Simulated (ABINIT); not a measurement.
# CrB2 (Fm-3m) in ABINIT: reference runs

Reference runs on CrB2: the cell as given.

Everything below comes from runs of ABINIT 10.8.3 (patched build). Logs are shortened: lines on timing, memory, paths and dates and some standing lists are left out, and cuts for length are marked. The log counts tension as positive stress, the text compression.

### Step 1. Starting point

Symmetry: Fm-3m, No. 225, cubic system. Conventional cell: a = 4.818 Å, b = 4.818 Å, c = 4.818 Å, α = 90.00°, β = 90.00°, γ = 90.00°. Cr (site symmetry m-3m) is surrounded by 8 B at 2.09 Å. B (site symmetry -43m) is surrounded by 4 Cr at 2.09 Å.

The cell was built by a generator and needn't be a form met in nature.

### Step 2. Single point, PBE, collinear spin, ferromagnetic start

File run.abi:

```
# Pseudopotentials
pp_dirpath "./"
pseudos "Cr.GGA_PBE-JTH.xml, B.GGA_PBE-JTH.xml"

# Structure
structure "poscar:POSCAR"
natom 3

# Plane-wave basis
ecut 625.861884 eV
pawecutdg 45.0
pawxcdev 0

# k points
kptopt 1
ngkpt 10 10 10
nshiftk 1
shiftk 0.0 0.0 0.0

# Exchange and correlation
ixc 11

# Bands and occupations
nband 15
occopt 3
tsmear 0.05 eV

# Spin
nsppol 2
spinat
     0.0000000000     0.0000000000     3.0000000000
     0.0000000000     0.0000000000     0.0000000000
     0.0000000000     0.0000000000     0.0000000000

# SCF cycle
nstep 100
tolvrs 1.0e-9

# Output
iomode 3
prtwf 0
prtden 0
prteig 0
prtebands 0
enunit 2
```

File POSCAR:

```
CrB2
1.0
    0.0000000000      2.4088300000      2.4088300000
    2.4088300000      0.0000000000      2.4088300000
    2.4088300000      2.4088300000      0.0000000000
Cr B
1 2
Direct
    0.0000000000      0.0000000000      0.0000000000  Cr
    0.2500000000      0.2500000000      0.2500000000  B
    0.7500000000      0.7500000000      0.7500000000  B
```

Potentials or basis: JTH PAW PBE v2.0.

Run with:

```console
> abinit run.abi > log 2>&1
```

run.abo:

```text
.Version 10.8.3 of ABINIT
 Symmetries : space group Fm -3 m (#225); Bravais cF (face-center cubic)
================================================================================
 Values of the parameters that define the memory need of the present run
     intxc =       0    ionmov =       0      iscf =      17    lmnmax =      18
     lnmax =       6     mgfft =      30  mpssoang =       3    mqgrid =    3001
     natom =       3  nloc_mem =       2    nspden =       2   nspinor =       1
    nsppol =       2      nsym =      48    n1xccc =       1    ntypat =       2
    occopt =       3   xclevel =       2
       mpw =        1010          nfft =       27000          nkpt =          47
 PAW method is used; the additional fine FFT grid is defined by:
   mgfftf=        40    nfftf =     64000
================================================================================
================================================================================

--------------------------------------------------------------------------------
------------- Echo of variables that govern the present computation ------------
--------------------------------------------------------------------------------
 -outvars: echo values of preprocessed input variables --------
            acell      1.0000000000E+00  1.0000000000E+00  1.0000000000E+00 Bohr
              amu      5.19961000E+01  1.08110000E+01
             ecut      2.30000000E+01 Hartree
           enunit           2
              ixc          11
         kptrlatt       10    0    0      0   10    0      0    0   10
          kptrlen      6.43754113E+01
            natom           3
            nband          15
            ngfft          30      30      30
          ngfftdg          40      40      40
             nkpt          47
           nspden           2
           nsppol           2
            nstep         100
             nsym          48
           ntypat           2
           occopt           3
        pawecutdg      4.50000000E+01 Hartree
         pawxcdev           0
           prtden           0
        prtebands           0
           prteig           0
            prtwf           0
            rprim      0.0000000000E+00  4.5520289839E+00  4.5520289839E+00
                       4.5520289839E+00  0.0000000000E+00  4.5520289839E+00
                       4.5520289839E+00  4.5520289839E+00  0.0000000000E+00
          spgroup         225
           spinat      0.0000000000E+00  0.0000000000E+00  3.0000000000E+00
                       0.0000000000E+00  0.0000000000E+00  0.0000000000E+00
                       0.0000000000E+00  0.0000000000E+00  0.0000000000E+00
           tolvrs      1.00000000E-09
           tsmear      1.83746611E-03 Hartree
            typat      1  2  2
           useylm           1
           xangst      0.0000000000E+00  0.0000000000E+00  0.0000000000E+00
                       1.2044150000E+00  1.2044150000E+00  1.2044150000E+00
                       3.6132450000E+00  3.6132450000E+00  3.6132450000E+00
            xcart      0.0000000000E+00  0.0000000000E+00  0.0000000000E+00
                       2.2760144919E+00  2.2760144919E+00  2.2760144919E+00
                       6.8280434758E+00  6.8280434758E+00  6.8280434758E+00
             xred      0.0000000000E+00  0.0000000000E+00  0.0000000000E+00
                       2.5000000000E-01  2.5000000000E-01  2.5000000000E-01
                       7.5000000000E-01  7.5000000000E-01  7.5000000000E-01
            znucl       24.00000    5.00000

================================================================================

 chkinp: Checking input parameters for consistency.

================================================================================
== DATASET  1 ==================================================================

--- !DatasetInfo
iteration_state: {dtset: 1, }
dimensions: {natom: 3, nkpt: 47, mband: 15, nsppol: 2, nspinor: 1, nspden: 2, mpw: 1010, }
cutoff_energies: {ecut:  23.0, pawecutdg:  45.0, }
electrons: {nelect:   2.00000000E+01, charge:   0.00000000E+00, occopt:   3.00000000E+00, tsmear:   1.83746611E-03, }
meta: {optdriver: 0, ionmov: 0, optcell: 0, iscf: 17, paral_kgb: 0, }
...

 Exchange-correlation functional for the present dataset will be:
  GGA: Perdew-Burke-Ernzerhof functional - ixc=11
  J.P.Perdew, K.Burke, M.Ernzerhof, PRL 77, 3865 (1996)

 Real(R)+Recip(G) space primitive vectors, cartesian coordinates (Bohr,Bohr^-1):
 R(1)=  0.0000000  4.5520290  4.5520290  G(1)= -0.1098411  0.1098411  0.1098411
 R(2)=  4.5520290  0.0000000  4.5520290  G(2)=  0.1098411 -0.1098411  0.1098411
 R(3)=  4.5520290  4.5520290  0.0000000  G(3)=  0.1098411  0.1098411 -0.1098411
 Unit cell volume ucvol=  1.8864489E+02 bohr^3
 Angles (23,13,12)=  6.00000000E+01  6.00000000E+01  6.00000000E+01 degrees

 Coarse grid specifications (used for wave-functions):

 getcut: wavevector=  0.0000  0.0000  0.0000  ngfft=  30  30  30
         ecut(hartree)=     23.000   => boxcut(ratio)=   2.16100

 Fine grid specifications (used for densities):

[... 76 lines left out ...]
- [  0.00000000E+00,   0.00000000E+00,   2.86714648E-05, ]
pressure_GPa:  -8.4354E-01
xred      :
- [  0.0000E+00,   0.0000E+00,   0.0000E+00, Cr]
- [  2.5000E-01,   2.5000E-01,   2.5000E-01,  B]
- [  7.5000E-01,   7.5000E-01,   7.5000E-01,  B]
cartesian_forces: # hartree/bohr
- [ -1.23234662E-30,  -5.83874360E-47,   1.23234662E-30, ]
- [  2.46469325E-30,   9.24259968E-31,  -2.46469325E-30, ]
- [ -1.23234662E-30,  -9.24259968E-31,   1.23234662E-30, ]
force_length_stats: {min:   1.74280131E-30, max:   3.60606185E-30, mean:   2.44052677E-30, }
...

 Integrated electronic and magnetization densities in atomic spheres:
 ------------------------------------------------------------------------------------------------------------
 Radius=ratsph(iatom), smearing ratsm=  0.0000. Diff(up-dn)=approximate z local magnetic moment.
    Atom    Radius    up_density   dn_density  Total(up+dn)  Diff(up-dn)
    1 Cr   2.10818     6.856704     5.549467     12.406171     1.307237
    2  B   1.70617     0.813000     0.845428      1.658428    -0.032427
    3  B   1.70617     0.813000     0.845428      1.658428    -0.032427
 ------------------------------------------------------------------------------------------------------------
  Sum:                 8.482705     7.240323     15.723027     1.242382
 Total magnetization (from the atomic spheres):                1.242382
 Total magnetization (exact up - dn):                          1.311834

================================================================================

 ----iterations are completed or convergence reached----

 Mean square residual over all n,k,spin=   14.884E-07; max=  23.986E-05
 reduced coordinates (array xred) for    3 atoms
       0.000000000000      0.000000000000      0.000000000000
       0.250000000000      0.250000000000      0.250000000000
       0.750000000000      0.750000000000      0.750000000000
 rms dE/dt=  8.4145E-30; max dE/dt=  1.2622E-29; dE/dt below (all hartree)
    1       0.000000000000      0.000000000000      0.000000000000
    2       0.000000000000      0.000000000000     -0.000000000000
    3       0.000000000000      0.000000000000      0.000000000000

 cartesian coordinates (angstrom) at end:
    1      0.00000000000000     0.00000000000000     0.00000000000000
    2      1.20441500000000     1.20441500000000     1.20441500000000
    3      3.61324500000000     3.61324500000000     3.61324500000000

 cartesian forces (hartree/bohr) at end:
    1     -0.00000000000000    -0.00000000000000     0.00000000000000
    2      0.00000000000000     0.00000000000000    -0.00000000000000
    3     -0.00000000000000    -0.00000000000000     0.00000000000000
 frms,max,avg= 1.4881999E-30 2.4646932E-30   0.000E+00  0.000E+00  0.000E+00 h/b

 cartesian forces (eV/Angstrom) at end:
    1     -0.00000000000000    -0.00000000000000     0.00000000000000
    2      0.00000000000000     0.00000000000000    -0.00000000000000
    3     -0.00000000000000    -0.00000000000000     0.00000000000000
 frms,max,avg= 7.6526317E-29 1.2673962E-28   0.000E+00  0.000E+00  0.000E+00 e/A
 length scales=  1.000000000000  1.000000000000  1.000000000000 bohr
              =  0.529177210544  0.529177210544  0.529177210544 angstroms
 Fermi (or HOMO) energy (hartree) =   0.28595   Average Vxc (hartree)=  -0.44167
 Magnetization (Bohr magneton)=  1.31183434E+00
 Total spin up =  1.06559172E+01   Total spin down =  9.34408283E+00
 Eigenvalues (hartree) for nkpt=  47  k points, SPIN UP:
 kpt#   1, nband= 15, wtk=  0.00100, kpt=  0.0000  0.0000  0.0000 (reduced coord)
  -2.36131   -1.30772   -1.30772   -1.30772   -0.16029    0.12538    0.12538    0.12538
   0.25660    0.25660    0.38468    0.50478    0.50478    0.50498    0.52947
      occupation numbers for kpt#   1
   1.00000    1.00000    1.00000    1.00000    1.00000    1.00000    1.00000    1.00000
   1.00000    1.00000    0.00000    0.00000    0.00000    0.00000    0.00000
 prteigrs : prtvol=0 or 1, do not print more k-points.

 Eigenvalues (hartree) for nkpt=  47  k points, SPIN DOWN:
 kpt#   1, nband= 15, wtk=  0.00100, kpt=  0.0000  0.0000  0.0000 (reduced coord)
  -2.30971   -1.25695   -1.25695   -1.25695   -0.15769    0.14218    0.14218    0.14218
   0.30834    0.30834    0.38042    0.50269    0.50269    0.50269    0.55251
      occupation numbers for kpt#   1
   1.00000    1.00000    1.00000    1.00000    1.00000    1.00000    1.00000    1.00000
   0.00001    0.00001    0.00000    0.00000    0.00000    0.00000    0.00000
 prteigrs : prtvol=0 or 1, do not print more k-points.

 Fermi (or HOMO) energy (eV) =   7.78099   Average Vxc (eV)= -12.01849
 Eigenvalues (   eV  ) for nkpt=  47  k points, SPIN UP:
 kpt#   1, nband= 15, wtk=  0.00100, kpt=  0.0000  0.0000  0.0000 (reduced coord)
 -64.25460  -35.58487  -35.58487  -35.58487   -4.36173    3.41170    3.41170    3.41170
   6.98240    6.98240   10.46779   13.73585   13.73585   13.74122   14.40765
 prteigrs : prtvol=0 or 1, do not print more k-points.

 Eigenvalues (   eV  ) for nkpt=  47  k points, SPIN DOWN:
 kpt#   1, nband= 15, wtk=  0.00100, kpt=  0.0000  0.0000  0.0000 (reduced coord)
 -62.85029  -34.20327  -34.20327  -34.20327   -4.29087    3.86895    3.86895    3.86895
   8.39037    8.39037   10.35180   13.67897   13.67897   13.67897   15.03444
 prteigrs : prtvol=0 or 1, do not print more k-points.

--- !EnergyTerms
iteration_state     : {dtset: 1, }
comment             : Components of total free energy in Hartree
kinetic             :  1.85851224199629E+01
hartree             :  2.44180409617825E+01
xc                  : -6.93928742575553E+00
Ewald energy        : -6.23623510952934E+01
psp_core            :  3.75347048529674E+00
local_psp           : -6.56663773379704E+01
PAW spherical_terms : -4.84740627155266E+00
internal            : -9.30587882635298E+01
'-kT*entropy'       : -5.39998155692938E-04
total_energy        : -9.30593282616855E+01
total_energy_eV     : -2.53227332512026E+03
...

--- !EnergyTermsDC
iteration_state     : {dtset: 1, }
comment             : '"Double-counting" decomposition of free energy'
band_energy         : -1.07634437018756E+01
Ewald energy        : -6.23623510952934E+01
psp_core            :  3.75347048529674E+00
xc_dc               : -2.24347257951574E+01
PAW spherical_terms : -1.25173101382989E+00
internal            : -9.30587811208595E+01
'-kT*entropy'       : -5.39998155692938E-04
total_energy_dc     : -9.30593211190152E+01
total_energy_dc_eV  : -2.53227313075830E+03
...

--- !EnergyTermsWithPAWCore
iteration_state     : {dtset: 1, }
comment             : 'Components of total free energy, including PAW core contributions'
Total energy        : -1.10049186391903E+03
Total energy DC     : -1.10049185677636E+03
Total energy (eV)   : -2.99459091696604E+04
Total energy DC (eV): -2.99459089752984E+04
...

 Cartesian components of stress tensor (hartree/bohr^3)
  sigma(1 1)=  2.86714648E-05  sigma(3 2)=  0.00000000E+00
  sigma(2 2)=  2.86714648E-05  sigma(3 1)=  0.00000000E+00
  sigma(3 3)=  2.86714648E-05  sigma(2 1)=  0.00000000E+00

-Cartesian components of stress tensor (GPa)         [Pressure= -8.4354E-01 GPa]
- sigma(1 1)=  8.43543618E-01  sigma(3 2)=  0.00000000E+00
- sigma(2 2)=  8.43543618E-01  sigma(3 1)=  0.00000000E+00
- sigma(3 3)=  8.43543618E-01  sigma(2 1)=  0.00000000E+00

== END DATASET(S) ==============================================================
================================================================================

 -outvars: echo values of variables after computation  --------
            acell      1.0000000000E+00  1.0000000000E+00  1.0000000000E+00 Bohr
           etotal     -9.3059321119E+01
            fcart     -1.2323466235E-30 -5.8387436014E-47  1.2323466235E-30
                       2.4646932470E-30  9.2425996761E-31 -2.4646932470E-30
                      -1.2323466235E-30 -9.2425996761E-31  1.2323466235E-30
            rprim      0.0000000000E+00  4.5520289839E+00  4.5520289839E+00
                       4.5520289839E+00  0.0000000000E+00  4.5520289839E+00
                       4.5520289839E+00  4.5520289839E+00  0.0000000000E+00
           strten      2.8671464817E-05  2.8671464817E-05  2.8671464817E-05
                       0.0000000000E+00  0.0000000000E+00  0.0000000000E+00
           xangst      0.0000000000E+00  0.0000000000E+00  0.0000000000E+00
                       1.2044150000E+00  1.2044150000E+00  1.2044150000E+00
                       3.6132450000E+00  3.6132450000E+00  3.6132450000E+00
             xred      0.0000000000E+00  0.0000000000E+00  0.0000000000E+00
                       2.5000000000E-01  2.5000000000E-01  2.5000000000E-01
                       7.5000000000E-01  7.5000000000E-01  7.5000000000E-01
 Calculation completed.
```

Wall time 93 s (1 thread of Arm Neoverse V1, shared host); peak memory 0.16 GiB.

Results:

```yaml
Free_energy: -2532.2731 eV
Pressure: -0.8 GPa
Band_gap_on_the_k_mesh: none (metal or under the smearing width)
Net_moment: 1.31 μB per cell
Site_moments: Cr +1.31; B -0.03 μB
Valence_electrons_inside_the_program's_atomic_spheres: Cr 12.41; B 1.66
```

Levels at points of the mesh, in eV from the Fermi level:
Spin up:
```
           k point  band 8  band 9  band 10  band 11  band 12  band 13  band 14  band 15
(0.00, 0.00, 0.00)   -4.37   -0.80    -0.80     2.69     5.95     5.95     5.96     6.63
(0.50, 0.00, 0.00)   -3.54   -0.57    -0.38    -0.38     1.57     1.57     4.33     6.73
(0.50, 0.50, 0.00)   -2.23   -2.23    -0.94    -0.94    -0.15     0.41     5.53     8.68
```
Spin down:
| k point | band 7 | band 8 | band 9 | band 10 | band 11 | band 12 |
| --- | --- | --- | --- | --- | --- | --- |
| (0.00, 0.00, 0.00) | -3.91 | -3.91 | 0.61 | 0.61 | 2.57 | 5.90 |
| (0.50, 0.00, 0.00) | -2.93 | -2.93 | 0.20 | 0.97 | 0.97 | 1.59 |
| (0.50, 0.50, 0.00) | -5.59 | -2.20 | -2.20 | -0.01 | -0.01 | 1.39 |

Caveat: a cell with one magnetic atom can't hold antiferromagnetic order, which such compounds often take.
